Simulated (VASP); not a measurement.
# Be3C (I4/mmm) in VASP: further runs

Aim: see how the results for Be3C move with the level of theory and the settings. Levels: PBEsol, PBE+D4. Tasks: relaxation of cell and atoms, relaxation of the atoms.

Program: VASP 6.6.1. These are calculated values, not measurements. Logs are shortened: lines on timing, memory, paths and dates and some standing lists are left out, and cuts for length are marked.

**1. The structure**

Symmetry: I4/mmm, No. 139, tetragonal system. Conventional cell: a = 3.114 Å, b = 3.114 Å, c = 6.825 Å, α = 90.00°, β = 90.00°, γ = 90.00°. Around Be (site symmetry -4m2) lie 8 Be at 2.20 to 2.31 Å and 4 C at 2.31 Å. Be (site symmetry 4/mmm) is surrounded by 4 C at 2.20 Å and 8 Be at 2.31 Å. C (site symmetry 4/mmm) has 12 Be at 2.20 to 2.31 Å as nearest neighbours.

The cell was built by a generator and needn't be a form met in nature.

**2. Relaxation of cell and atoms, PBEsol**

The input, INCAR:

```
  PREC = Accurate
  ENCUT = 600
  EDIFF = 1E-6
  ISMEAR = 0
  SIGMA = 0.05
  LREAL = False
  LASPH = True
  NELM = 60
  ALGO = Normal
  ISIF = 3
  LWAVE = False
  LCHARG = False
  GGA = PS
  IBRION = 2
  NSW = 40
  EDIFFG = -0.01
```

The input, KPOINTS:

```
Automatic mesh
0
Gamma
  12 12 12
```

The input, POSCAR:

```
Be3C
1.0
   -1.5567908200      1.5567908200      3.4124138800
    1.5567908200     -1.5567908200      3.4124138800
    1.5567908200      1.5567908200     -3.4124138800
Be C
3 1
Direct
    0.7500000000      0.2500000000      0.5000000000
    0.2500000000      0.7500000000      0.5000000000
    0.5000000000      0.5000000000      0.0000000000
    0.0000000000      0.0000000000      0.0000000000
```

Potentials or basis: VASP PAW PBE potentials, release 64 (Be, C).

Run with:

```console
$ cat potpaw_PBE.64/Be/POTCAR potpaw_PBE.64/C/POTCAR > POTCAR
$ mpirun -np 1 vasp_std > vasp.out
```

OUTCAR:

```text
PREC = Accurate
   ENCUT = 600
   EDIFF = 1E-6
   ISMEAR = 0
   LREAL = False
   LASPH = True
   NELM = 60
   ISIF = 3
   GGA = PS
   IBRION = 2
   NSW = 40
   EDIFFG = -0.01

 ion  position               nearest neighbor table
   1  0.750  0.250  0.500-   2 2.20   2 2.20   2 2.20   2 2.20   3 2.31   3 2.31   3 2.31   3 2.31

   2  0.250  0.750  0.500-   1 2.20   1 2.20   1 2.20   1 2.20   3 2.31   3 2.31   3 2.31   3 2.31

   3  0.500  0.500  0.000-   4 2.20   4 2.20   4 2.20   4 2.20   2 2.31   1 2.31   2 2.31   1 2.31
                             2 2.31   2 2.31   1 2.31   1 2.31
   4  0.000  0.000  0.000-   3 2.20   3 2.20   3 2.20   3 2.20

  LATTYP: Found a body centered tetragonal cell.
 ALAT       =     3.1135816400
 C/A-ratio  =     2.1919540096

  Lattice vectors:

 A1 = (  -1.5567908200,   1.5567908200,   3.4124138800)
 A2 = (   1.5567908200,  -1.5567908200,   3.4124138800)
 A3 = (   1.5567908200,   1.5567908200,  -3.4124138800)

Analysis of symmetry for initial positions (statically):
=====================================================================
 Subroutine PRICEL returns:
 Original cell was already a primitive cell.

 Routine SETGRP: Setting up the symmetry group for a
 body centered tetragonal supercell.

 Subroutine GETGRP returns: Found 16 space group operations
 (whereof 16 operations were pure point group operations)
 out of a pool of 16 trial point group operations.

The static configuration has the point symmetry D_4h.

Analysis of symmetry for dynamics (positions and initial velocities):
=====================================================================
 Subroutine PRICEL returns:
 Original cell was already a primitive cell.

 Routine SETGRP: Setting up the symmetry group for a
 body centered tetragonal supercell.

 Subroutine GETGRP returns: Found 16 space group operations
 (whereof 16 operations were pure point group operations)
 out of a pool of 16 trial point group operations.

The dynamic configuration has the point symmetry D_4h.

 Subroutine INISYM returns: Found 16 space group operations
 (whereof 16 operations are pure point group operations),
 and found     1 'primitive' translations

----------------------------------------------------------------------------------------

                                     Primitive cell

  volume of cell :      33.0813

  direct lattice vectors                    reciprocal lattice vectors
    -1.556790820  1.556790820  3.412413880     0.000000000  0.321173528  0.146523844
     1.556790820 -1.556790820  3.412413880     0.321173528  0.000000000  0.146523844
     1.556790820  1.556790820 -3.412413880     0.321173528  0.321173528  0.000000000

  length of vectors
     4.061005270  4.061005270  4.061005270     0.353017949  0.353017949  0.454207959

  position of ions in fractional coordinates (direct lattice)
     0.750000000  0.250000000  0.500000000
     0.250000000  0.750000000  0.500000000
     0.500000000  0.500000000  0.000000000
     0.000000000  0.000000000  0.000000000

  ion indices of the primitive-cell ions
   primitive index   ion index
                 1           1
                 2           2
                 3           3
                 4           4

----------------------------------------------------------------------------------------

 KPOINTS: Automatic mesh

Automatic generation of k-mesh.
 Grid dimensions read from file:
 generate k-points for:   12   12   12

 Generating k-lattice:

  Cartesian coordinates                     Fractional coordinates (reciprocal lattice)
     0.000000000  0.026764461  0.012210320     0.083333333  0.000000000  0.000000000
     0.026764461  0.000000000  0.012210320     0.000000000  0.083333333  0.000000000
     0.026764461  0.026764461  0.000000000     0.000000000  0.000000000  0.083333333

  Length of vectors
     0.029418162  0.029418162  0.037850663

  Shift w.r.t. Gamma in fractional coordinates (k-lattice)
     0.000000000  0.000000000  0.000000000

 Subroutine IBZKPT returns following result:
 ===========================================

 Found    163 irreducible k-points:

 Following reciprocal coordinates:
            Coordinates               Weight
  0.000000  0.000000  0.000000      1.000000
  0.083333  0.000000  0.000000      8.000000
  0.166667  0.000000  0.000000      8.000000
  0.250000  0.000000  0.000000      8.000000
  0.333333  0.000000  0.000000      8.000000
  0.416667  0.000000 -0.000000      8.000000
[... 16 lines left out ...]
  0.500000  0.166667  0.000000     16.000000
 -0.416667  0.166667  0.000000     16.000000
 [... further k-points ...]
   k-points           NKPTS =    163   k-points in BZ     NKDIM =    163   number of bands    NBANDS=      9
   number of dos      NEDOS =    301   number of ions     NIONS =      4
   total plane-waves  NPLWV =  32768
   dimension x,y,z NGX =    32 NGY =   32 NGZ =   32
   dimension x,y,z NGXF=    64 NGYF=   64 NGZF=   64
   ions per type =               3   1
   NGX,Y,Z   is equivalent  to a cutoff of  13.10, 13.10, 13.10 a.u.
   NGXF,Y,Z  is equivalent  to a cutoff of  26.20, 26.20, 26.20 a.u.
 SYSTEM =  unknown system
   PREC   = accura    normal or accurate (medium, high low for compatibility)
   ISTART =      0    job   : 0-new  1-cont  2-samecut
   ICHARG =      2    charge: 1-file 2-atom 10-const
   ISPIN  =      1    spin polarized calculation?
   LNONCOLLINEAR =      F non collinear calculations
   LSORBIT =      F    spin-orbit coupling
   LASPH  =      T    aspherical Exc in radial PAW
   ENCUT  =  600.0 eV  44.10 Ry    6.64 a.u.   8.11  8.11  8.11*2*pi/ulx,y,z
   NELM   =     60;   NELMIN=  2; NELMDL= -5     # of ELM steps
   EDIFF  = 0.1E-05   stopping-criterion for ELM
   LREAL  =      F    real-space projection
   EDIFFG = -.1E-01   stopping-criterion for IOM
   NSW    =     40    number of steps for IOM
   IBRION =      2    ionic relax: 0-MD 1-quasi-New 2-CG
   NFREE  =      1    steps in history (QN), initial steepest desc. (CG)
   ISIF   =      3    stress and relaxation
   ISYM   =      2    0-nonsym 1-usesym 2-fastsym
   POTIM  = 0.5000    time-step for ionic-motion
   TEBEG  =    0.0;   TEEND  =   0.0 temperature during run
   PSTRESS=    0.0 pullay stress
   NELECT =      10.0000    total number of electrons
   NUPDOWN=      -1.0000    fix difference up-down
   EMIN   =  10.00;   EMAX   =-10.00  energy-range for DOS
   EFERMI =   0.00;   METHOD = LEGACY
   ISMEAR =     0;   SIGMA  =   0.05  broadening in eV -4-tet -1-fermi 0-gaus
   EFERMI_NEDOS =   21; number of points for ismear=-14 and -15
   IALGO  =     38    algorithm
   IMIX   =      4    mixing-type and parameters
     AMIX     =   0.40;   BMIX     =  1.00
     AMIX_MAG =   1.60;   BMIX_MAG =  1.00
  volume/ion in A,a.u.               =       8.27        55.81
  Fermi-wavevector in a.u.,A,eV,Ry     =   1.098704  2.076250 16.424283  1.207151
  Thomas-Fermi vector in A             =   2.235086
   LORBIT       =      0    0 simple, 1 ext, 2 COOP (PROOUT), +10 PAW based schemes
   GGA     = PS    functional components
   LHFCALC =     F    Hartree Fock is set to
   AEXX    =    0.0000 exact exchange contribution
   IVDW    =     0    specifies the selected vdW correction
   LEPSILON=     F    determine dielectric tensor
   LRPA    =     F    only Hartree local field effects (RPA)
 conjugate gradient relaxation of ions
 non-spin polarized calculation
 Gauss-broadening in eV      SIGMA  =   0.05
  energy-cutoff  :      600.00
  volume of cell :       33.08
 maximum number of plane-waves:      1122
   NGX = 17   NGY = 17   NGZ = 17

--------------------------------------- Ionic step        1  -------------------------------------------

 number of electron      10.0000000 magnetization

 Free energy of the ion-electron system (eV)
  ---------------------------------------------------
  ext. energy  EPLUGINS =         0.00000000
  ---------------------------------------------------
  free energy    TOTEN  =       -18.54221684 eV

  energy without entropy =      -18.54153713  energy(sigma->0) =      -18.54187698

------------------------ aborting loop because EDIFF is reached ----------------------------------------

  FORCE on cell =-STRESS in cart. coord.  units (eV):
  Direction    XX          YY          ZZ          XY          YZ          ZX
  --------------------------------------------------------------------------------------
  -------------------------------------------------------------------------------------
  Total       -4.2245306     -4.2245306     -4.2397800      0.0000000     -0.0000000     -0.0000000
  in kB     -204.6005628   -204.6005628   -205.3391183      0.0000000     -0.0000000     -0.0000000
  external PRESSURE =    -204.8467479 kB  Pullay stress =       0.0000000 kB
[... 251 lines left out ...]
  energy  without entropy=      -18.9462389112  energy(sigma->0) =      -18.94661471

--------------------------------------- Ionic step        8  -------------------------------------------

 number of electron      10.0000000 magnetization

 Free energy of the ion-electron system (eV)
  ---------------------------------------------------
  ext. energy  EPLUGINS =         0.00000000
  ---------------------------------------------------
  free energy    TOTEN  =       -18.94707111 eV

  energy without entropy =      -18.94634369  energy(sigma->0) =      -18.94670740

 E-fermi :   8.7118     XC(G=0): -11.5116

 val. band max:        8.6892265234   @ k =   0.1667   0.0000   0.0000
 cond. band min:       8.7160285341   @ k =  -0.3333   0.3333   0.2500
 fundamental gap:      0.0268020108
 Fermi energy:         8.7117561511

 k-point     1 :       0.0000    0.0000    0.0000
  band No.  band energies     occupation
      1      -6.7151      2.00000
      2       3.1001      2.00000
      3       6.7084      2.00000
      4       6.7084      2.00000
      5       7.4196      2.00000
      6       9.8842      0.00000
      7       9.8842      0.00000
      8      10.7519      0.00000
      9      12.9425      0.00000
[... 265 lines left out ...]
 k-point    24 :      -0.4167    0.1667    0.0000
  band No.  band energies     occupation
      1      -4.4169      2.00000
      2       0.2758      2.00000
      3       2.9510      2.00000
      4       5.1329      2.00000
      5       5.8219      2.00000
      6       9.1479      0.00000
      7      11.6031      0.00000
      8      13.8482      0.00000
      9      15.6990      0.00000

 [... further k-points ...]
[... 5 lines left out ...]
  --------------------------------------------------------------------------------------
  -------------------------------------------------------------------------------------
  Total       -0.0021796     -0.0021796     -0.0090995      0.0000000      0.0000000      0.0000000
  in kB       -0.1266352     -0.1266352     -0.5286851      0.0000000      0.0000000      0.0000000
  external PRESSURE =      -0.2606518 kB  Pullay stress =       0.0000000 kB
[... 19 lines left out ...]
  FREE ENERGIE OF THE ION-ELECTRON SYSTEM (eV)
  ---------------------------------------------------
  free  energy   TOTEN  =       -18.9470711058 eV

  energy  without entropy=      -18.9463436941  energy(sigma->0) =      -18.94670740

 reached required accuracy - stopping structural energy minimisation
```

It took 3.2 min on 1 thread of AMD EPYC 7R13 (Zen 3), shared host; peak memory 0.19 GiB.

Results:

* Free energy: -18.9471 eV
* Relaxed volume: 6.89 Å³/atom
* Relaxed cell: a = 3.802 Å, b = 3.802 Å, c = 3.802 Å, α = 134.44°, β = 134.44°, γ = 66.40°
* Space group after relaxing (to 0.05 Å): I4/mmm (No. 139)
* Energy gained by relaxing: 101.2 meV/atom
* Ionic steps: 8
* Pressure after relaxing: 0.0 GPa
* Band gap on the k mesh: none (metal or under the smearing width)

Step by step:
| step | energy change (eV) | largest force (eV/Å) | pressure (GPa) | volume (Å³) |
| --- | --- | --- | --- | --- |
| 1 | 0.0000 | 0.0000 | -20.48 | 33.08 |
| 2 | -0.3936 | 0.0000 | -3.53 | 28.27 |
| 3 | -0.4009 | 0.0000 | -0.20 | 27.66 |
| 4 | -0.4008 | 0.0000 | 0.37 | 27.56 |
| 5 | -0.4045 | 0.0000 | 0.40 | 27.52 |
| 6 | -0.4048 | 0.0000 | 0.39 | 27.50 |
| 7 | -0.4048 | 0.0000 | 0.39 | 27.50 |
| 8 | -0.4049 | 0.0000 | -0.03 | 27.58 |

Final structure:
```xyz
4
Lattice="-1.4721 1.4721 3.1814 1.4721 -1.4721 3.1814 1.4721 1.4721 -3.1814" Properties=species:S:1:pos:R:3 pbc="T T T"
Be    0.0000    1.4721    1.5907
Be    1.4721    0.0000    1.5907
Be    1.4721    1.4721    0.0000
C     1.4721    1.4721    3.1814
```

Caveat: the volume moved by over 15 % at a fixed basis, so the end points are rough; the PAW data sets were made with another functional, which shifts forces and pressure a little.

**3. Relaxation of the atoms, PBE+D4**

The input, run.py:

```python
from ase import Atoms
from ase.calculators.vasp import Vasp
from ase.optimize import BFGS

atoms = Atoms(
    ['Be', 'Be', 'Be', 'C'],
    cell=[[-1.55679082, 1.55679082, 3.41241388], [1.55679082, -1.55679082, 3.41241388], [1.55679082, 1.55679082, -3.41241388]],
    scaled_positions=[[0.75, 0.25, 0.5], [0.25, 0.75, 0.5], [0.5, 0.5, 0.0], [0.0, 0.0, 0.0]],
    pbc=True,
)
calc = Vasp(
    directory='calc',
    xc='pbe',
    pp='PBE',
    setups='recommended',
    pp_version='54',
    prec='Medium',
    encut=520,
    ediff=1e-06,
    ismear=0,
    sigma=0.05,
    lreal=False,
    lasph=True,
    nelm=60,
    algo='Normal',
    isif=2,
    lwave=False,
    lcharg=False,
    ivdw=13,
    amix=0.2,
    bmix=0.0001,
    amix_mag=0.8,
    bmix_mag=0.0001,
    kpts=[12, 12, 12],
    gamma=False,
)
atoms.calc = calc
opt = BFGS(atoms, trajectory='relax.traj')
converged = opt.run(fmax=0.005, steps=40)
print('converged:', converged)

print('energy (eV):', atoms.get_potential_energy())
print('free energy (eV):', atoms.get_potential_energy(force_consistent=True))
print('forces (eV/A):')
print(atoms.get_forces())
print('stress (eV/A^3, Voigt):', atoms.get_stress())
print('Fermi level (eV):', calc.get_fermi_level())
print('cell (A, degrees):', atoms.cell.cellpar())
print('volume (A^3):', atoms.get_volume())
print('scaled positions:')
print(atoms.get_scaled_positions())
```

Potentials or basis: VASP PAW PBE potentials, release 54 (Be, C).

Run with:

```console
$ python run.py
```

It took 29 s on 1 thread of AMD EPYC 7R13 (Zen 3), shared host; peak memory 0.13 GiB.

The run converged, but some of its settings lie outside the range that counts as converged (typed here: shifted = yes; PREC = Medium; AMIX = 0.2; BMIX = 0.0001; AMIX_MAG = 0.8; BMIX_MAG = 0.0001), so its numbers aren't taken as properties of the crystal.

What came out:

```
Free energy                : -17.8659 eV
Pressure after relaxing    : -20.9 GPa
Dispersion energy per atom : -0.124 eV
```

Caveat: the relaxation stopped at its first step, so nothing moved; pairwise dispersion overbinds metals, which lowers pressure and volume.
